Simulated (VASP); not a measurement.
# Ti3Sb (Pm-3n) in VASP: single point with r2SCAN

Aim: the single point of Ti3Sb with r2SCAN.

Everything below comes from runs of VASP 6.6.1. Logs are shortened: lines on timing, memory, paths and dates and some standing lists are left out, and cuts for length are marked.

## 1. The crystal as given

The structure is cubic, space group Pm-3n (No. 223). Conventional cell: a = 5.204 Å, b = 5.204 Å, c = 5.204 Å, α = 90.00°, β = 90.00°, γ = 90.00°. Around Sb (site symmetry m-3) lie 12 Ti at 2.91 Å. Ti (site symmetry -4m2) is surrounded by 2 Ti at 2.60 Å and 4 Sb at 2.91 Å.

The cell was built by a generator and needn't be a form met in nature.

## 2. Single point, r2SCAN

The input, POSCAR:

```
Ti3Sb
1.0
    5.2038755976      0.0000000000      0.0000000000
    0.0000000000      5.2038755976      0.0000000000
    0.0000000000      0.0000000000      5.2038755976
Sb Ti
2 6
Direct
    0.0000000000      0.0000000000      0.0000000000
    0.5000000000      0.5000000000      0.5000000000
    0.2500000000      0.0000000000      0.5000000000
    0.5000000000      0.7500000000      0.0000000000
    0.7500000000      0.0000000000      0.5000000000
    0.5000000000      0.2500000000      0.0000000000
    0.0000000000      0.5000000000      0.7500000000
    0.0000000000      0.5000000000      0.2500000000
```

The input, INCAR.step1:

```
PREC = Accurate
ENCUT = 520
ISMEAR = -1
SIGMA = 0.1
LREAL = F
LASPH = T
NELM = 100
NBANDS = 51
GGA = PE
ALGO = Normal
EDIFF = 1E-4
LWAVE = T
LCHARG = F
```

The input, INCAR.step2:

```
PREC = Accurate
ENCUT = 520
EDIFF = 1E-6
ISMEAR = -1
SIGMA = 0.1
LREAL = F
LASPH = T
NELM = 100
ALGO = Normal
ISIF = 2
LWAVE = F
LCHARG = T
METAGGA = R2SCAN
LMIXTAU = T
LELF = T
LVHAR = T
NBANDS = 51
ISTART = 1
```

The input, KPOINTS:

```
regular mesh
0
Gamma
  7 7 7
```

Potentials or basis: VASP PAW PBE potentials, release 64 (Sb, Ti_sv).

Launch:

```
> cat potpaw_PBE.64/Sb/POTCAR potpaw_PBE.64/Ti_sv/POTCAR > POTCAR
> cp INCAR.step1 INCAR
> mpirun -np 1 vasp_std > vasp.out
> cp INCAR.step2 INCAR
> mpirun -np 1 vasp_std > vasp.out
```

OUTCAR:

```text
PREC = Accurate
   ENCUT = 520
   EDIFF = 1E-6
   ISMEAR = -1
   LREAL = F
   LASPH = T
   NELM = 100
   ISIF = 2
   METAGGA = R2SCAN
   ISTART = 1

 ion  position               nearest neighbor table
   1  0.000  0.000  0.000-   3 2.91   4 2.91   5 2.91   6 2.91   7 2.91   8 2.91   3 2.91   5 2.91
                             7 2.91   8 2.91   4 2.91   6 2.91
   2  0.500  0.500  0.500-   3 2.91   4 2.91   5 2.91   6 2.91   7 2.91   8 2.91   4 2.91   6 2.91
                             3 2.91   5 2.91   7 2.91   8 2.91
   3  0.250  0.000  0.500-   5 2.60   5 2.60   1 2.91   1 2.91   2 2.91   2 2.91
   4  0.500  0.750  0.000-   6 2.60   6 2.60   1 2.91   2 2.91   2 2.91   1 2.91
   5  0.750  0.000  0.500-   3 2.60   3 2.60   1 2.91   1 2.91   2 2.91   2 2.91
   6  0.500  0.250  0.000-   4 2.60   4 2.60   1 2.91   2 2.91   2 2.91   1 2.91
   7  0.000  0.500  0.750-   8 2.60   8 2.60   1 2.91   2 2.91   1 2.91   2 2.91
   8  0.000  0.500  0.250-   7 2.60   7 2.60   1 2.91   2 2.91   1 2.91   2 2.91

  LATTYP: Found a simple cubic cell.
 ALAT       =     5.2038755976

  Lattice vectors:

 A1 = (   5.2038755976,   0.0000000000,   0.0000000000)
 A2 = (   0.0000000000,   5.2038755976,   0.0000000000)
 A3 = (   0.0000000000,   0.0000000000,   5.2038755976)

Analysis of symmetry for initial positions (statically):
=====================================================================
 Subroutine PRICEL returns:
 Original cell was already a primitive cell.

 Routine SETGRP: Setting up the symmetry group for a
 simple cubic supercell.

 Subroutine GETGRP returns: Found 48 space group operations
 (whereof 24 operations were pure point group operations)
 out of a pool of 48 trial point group operations.

The static configuration has the point symmetry T_h .
 The point group associated with its full space group is O_h .

Analysis of symmetry for dynamics (positions and initial velocities):
=====================================================================
 Subroutine PRICEL returns:
 Original cell was already a primitive cell.

 Routine SETGRP: Setting up the symmetry group for a
 simple cubic supercell.

 Subroutine GETGRP returns: Found 48 space group operations
 (whereof 24 operations were pure point group operations)
 out of a pool of 48 trial point group operations.

The dynamic configuration has the point symmetry T_h .
 The point group associated with its full space group is O_h .

 Subroutine INISYM returns: Found 48 space group operations
 (whereof 24 operations are pure point group operations),
 and found     1 'primitive' translations

----------------------------------------------------------------------------------------

                                     Primitive cell

  volume of cell :     140.9226

  direct lattice vectors                    reciprocal lattice vectors
     5.203875598  0.000000000  0.000000000     0.192164471  0.000000000  0.000000000
     0.000000000  5.203875598  0.000000000     0.000000000  0.192164471  0.000000000
     0.000000000  0.000000000  5.203875598     0.000000000  0.000000000  0.192164471

  length of vectors
     5.203875598  5.203875598  5.203875598     0.192164471  0.192164471  0.192164471

  position of ions in fractional coordinates (direct lattice)
     0.000000000  0.000000000  0.000000000
     0.500000000  0.500000000  0.500000000
     0.250000000  0.000000000  0.500000000
     0.500000000  0.750000000  0.000000000
     0.750000000  0.000000000  0.500000000
     0.500000000  0.250000000  0.000000000
     0.000000000  0.500000000  0.750000000
     0.000000000  0.500000000  0.250000000

  ion indices of the primitive-cell ions
   primitive index   ion index
                 1           1
                 2           2
                 3           3
                 4           4
                 5           5
                 6           6
                 7           7
                 8           8

----------------------------------------------------------------------------------------

 KPOINTS: regular mesh

Automatic generation of k-mesh.
 Grid dimensions read from file:
 generate k-points for:    7    7    7

 Generating k-lattice:

  Cartesian coordinates                     Fractional coordinates (reciprocal lattice)
     0.027452067  0.000000000  0.000000000     0.142857143  0.000000000  0.000000000
     0.000000000  0.027452067  0.000000000     0.000000000  0.142857143  0.000000000
     0.000000000  0.000000000  0.027452067     0.000000000  0.000000000  0.142857143

  Length of vectors
     0.027452067  0.027452067  0.027452067

  Shift w.r.t. Gamma in fractional coordinates (k-lattice)
     0.000000000  0.000000000  0.000000000

 Subroutine IBZKPT returns following result:
 ===========================================

 Found     20 irreducible k-points:

 Following reciprocal coordinates:
            Coordinates               Weight
  0.000000  0.000000  0.000000      1.000000
  0.142857  0.000000  0.000000      6.000000
  0.285714  0.000000  0.000000      6.000000
  0.428571  0.000000  0.000000      6.000000
  0.142857  0.142857  0.000000     12.000000
  0.285714  0.142857  0.000000     24.000000
[... 12 lines left out ...]
  0.428571  0.428571  0.285714     24.000000
  0.428571  0.428571  0.428571      8.000000
   k-points           NKPTS =     20   k-points in BZ     NKDIM =     20   number of bands    NBANDS=     51
   number of dos      NEDOS =    301   number of ions     NIONS =      8
   total plane-waves  NPLWV =  64000
   dimension x,y,z NGX =    40 NGY =   40 NGZ =   40
   dimension x,y,z NGXF=    80 NGYF=   80 NGZF=   80
   ions per type =               2   6
   NGX,Y,Z   is equivalent  to a cutoff of  12.78, 12.78, 12.78 a.u.
   NGXF,Y,Z  is equivalent  to a cutoff of  25.56, 25.56, 25.56 a.u.
 SYSTEM =  unknown system
   PREC   = accura    normal or accurate (medium, high low for compatibility)
   ISTART =      1    job   : 0-new  1-cont  2-samecut
   ICHARG =      0    charge: 1-file 2-atom 10-const
   ISPIN  =      1    spin polarized calculation?
   LNONCOLLINEAR =      F non collinear calculations
   LSORBIT =      F    spin-orbit coupling
   LASPH  =      T    aspherical Exc in radial PAW
   ENCUT  =  520.0 eV  38.22 Ry    6.18 a.u.   9.68  9.68  9.68*2*pi/ulx,y,z
   NELM   =    100;   NELMIN=  2; NELMDL=  0     # of ELM steps
   EDIFF  = 0.1E-05   stopping-criterion for ELM
   LREAL  =      F    real-space projection
   EDIFFG = 0.1E-04   stopping-criterion for IOM
   NSW    =      0    number of steps for IOM
   IBRION =     -1    ionic relax: 0-MD 1-quasi-New 2-CG
   NFREE  =      0    steps in history (QN), initial steepest desc. (CG)
   ISIF   =      2    stress and relaxation
   ISYM   =      2    0-nonsym 1-usesym 2-fastsym
   POTIM  = 0.5000    time-step for ionic-motion
   TEBEG  =    0.0;   TEEND  =   0.0 temperature during run
   PSTRESS=    0.0 pullay stress
   NELECT =      82.0000    total number of electrons
   NUPDOWN=      -1.0000    fix difference up-down
   EMIN   =  10.00;   EMAX   =-10.00  energy-range for DOS
   EFERMI =   0.00;   METHOD = LEGACY
   ISMEAR =    -1;   SIGMA  =   0.10  broadening in eV -4-tet -1-fermi 0-gaus
   EFERMI_NEDOS =   21; number of points for ismear=-14 and -15
   IALGO  =     38    algorithm
   IMIX   =      4    mixing-type and parameters
     AMIX     =   0.40;   BMIX     =  1.00
     AMIX_MAG =   1.60;   BMIX_MAG =  1.00
  volume/ion in A,a.u.               =      17.62       118.87
  Fermi-wavevector in a.u.,A,eV,Ry     =   1.366740  2.582764 25.415383  1.867978
  Thomas-Fermi vector in A             =   2.492854
   LORBIT       =      0    0 simple, 1 ext, 2 COOP (PROOUT), +10 PAW based schemes
   METAGGA = R2SCAN    functional components
   LHFCALC =     F    Hartree Fock is set to
   AEXX    =    0.0000 exact exchange contribution
   IVDW    =     0    specifies the selected vdW correction
   LEPSILON=     F    determine dielectric tensor
   LRPA    =     F    only Hartree local field effects (RPA)
 non-spin polarized calculation
  energy-cutoff  :      520.00
  volume of cell :      140.92
 maximum number of plane-waves:      3823
 NGX is ok and might be reduce to    40
   NGX = 19   NGY = 19   NGZ = 19

 number of electron      81.9999978 magnetization

 Free energy of the ion-electron system (eV)
  ---------------------------------------------------
  ext. energy  EPLUGINS =         0.00000000
  ---------------------------------------------------
  free energy    TOTEN  =      -132.72928685 eV

  energy without entropy =     -132.33265932  energy(sigma->0) =     -132.53097308

 E-fermi :   9.7936     XC(G=0): -12.4724

 val. band max:        9.7725465910   @ k =   0.4286   0.2857   0.1429
 cond. band min:       9.7936868183   @ k =   0.4286   0.4286   0.2857
 fundamental gap:      0.0211402273
 Fermi energy:         9.7936499995

 k-point     1 :       0.0000    0.0000    0.0000
  band No.  band energies     occupation
      1     -49.2005      2.00000
      2     -49.1563      2.00000
      3     -49.1563      2.00000
      4     -49.0240      2.00000
      5     -49.0240      2.00000
      6     -49.0240      2.00000
[... 43 lines left out ...]
     50      12.4152      0.00000
     51      12.6790      0.00000

 k-point     2 :       0.1429    0.0000    0.0000
  band No.  band energies     occupation
      1     -49.1968      2.00000
      2     -49.1580      2.00000
      3     -49.1514      2.00000
      4     -49.0312      2.00000
      5     -49.0240      2.00000
      6     -49.0240      2.00000
[... 43 lines left out ...]
     50      12.3953      0.00000
     51      12.5519      0.00000

 k-point     3 :       0.2857    0.0000    0.0000
  band No.  band energies     occupation
      1     -49.1882      2.00000
      2     -49.1626      2.00000
      3     -49.1358      2.00000
      4     -49.0513      2.00000
      5     -49.0239      2.00000
      6     -49.0239      2.00000
[... 43 lines left out ...]
     50      12.3767      0.00000
     51      12.4715      0.00000
[... 811 lines left out ...]
 k-point    19 :       0.4286    0.4286    0.2857
  band No.  band energies     occupation
      1     -49.1443      2.00000
      2     -49.1203      2.00000
      3     -49.1095      2.00000
      4     -49.0845      2.00000
      5     -49.0775      2.00000
      6     -49.0519      2.00000
[... 43 lines left out ...]
     50      11.9394      0.00000
     51      12.1115      0.00000

 k-point    20 :       0.4286    0.4286    0.4286
  band No.  band energies     occupation
      1     -49.1185      2.00000
      2     -49.1127      2.00000
      3     -49.1127      2.00000
      4     -49.0827      2.00000
      5     -49.0827      2.00000
      6     -49.0791      2.00000
[... 43 lines left out ...]
     50      12.0602      0.00000
     51      12.0884      0.00000

------------------------ aborting loop because EDIFF is reached ----------------------------------------

  FORCE on cell =-STRESS in cart. coord.  units (eV):
  Direction    XX          YY          ZZ          XY          YZ          ZX
  --------------------------------------------------------------------------------------
  -------------------------------------------------------------------------------------
  Total        0.5968843      0.5968843      0.5968843      0.0000000      0.0000000      0.0000000
  in kB        6.7860960      6.7860960      6.7860960      0.0000000      0.0000000      0.0000000
  external PRESSURE =       6.7860960 kB  Pullay stress =       0.0000000 kB

 VOLUME and BASIS-vectors are now :
 -----------------------------------------------------------------------------
  energy-cutoff  :      520.00
  volume of cell :      140.92
      direct lattice vectors                 reciprocal lattice vectors
     5.203875598  0.000000000  0.000000000     0.192164471  0.000000000  0.000000000
     0.000000000  5.203875598  0.000000000     0.000000000  0.192164471  0.000000000
     0.000000000  0.000000000  5.203875598     0.000000000  0.000000000  0.192164471

 POSITION                                       TOTAL-FORCE (eV/Angst)
 -----------------------------------------------------------------------------------
      0.00000      0.00000      0.00000         0.000000      0.000000     -0.000000
      2.60194      2.60194      2.60194         0.000000      0.000000     -0.000000
      1.30097      0.00000      2.60194        -0.000000      0.000000      0.000000
      2.60194      3.90291      0.00000        -0.000000      0.000000     -0.000000
      3.90291      0.00000      2.60194         0.000000     -0.000000      0.000000
      2.60194      1.30097      0.00000        -0.000000     -0.000000      0.000000
      0.00000      2.60194      3.90291        -0.000000      0.000000      0.000000
      0.00000      2.60194      1.30097        -0.000000     -0.000000     -0.000000
 -----------------------------------------------------------------------------------
    total drift:                                0.000000     -0.000000      0.000000

  FREE ENERGIE OF THE ION-ELECTRON SYSTEM (eV)
  ---------------------------------------------------
  free  energy   TOTEN  =      -132.7292868459 eV

  energy  without entropy=     -132.3326593209  energy(sigma->0) =     -132.53097308
```

It took 6.5 min on 1 thread of Intel Xeon Platinum 8488C (Sapphire Rapids), shared host; peak memory 0.31 GiB.

What came out:

| Item | Value |
| --- | --- |
| Free energy | -132.7293 eV |
| Pressure | 0.7 GPa |
| Band gap on the k mesh | none (metal or under the smearing width) |

Levels at points of the mesh, in eV from the Fermi level:
```csv
k point,band 40,band 41,band 42,band 43,band 44,band 45
"(0.00, 0.00, 0.00)",-0.29,-0.29,-0.29,0.33,0.33,1.57
```

Caveat: the PAW data sets were made with another functional, which shifts forces and pressure a little. The run has no spin-orbit coupling, so splittings on Sb are missing.
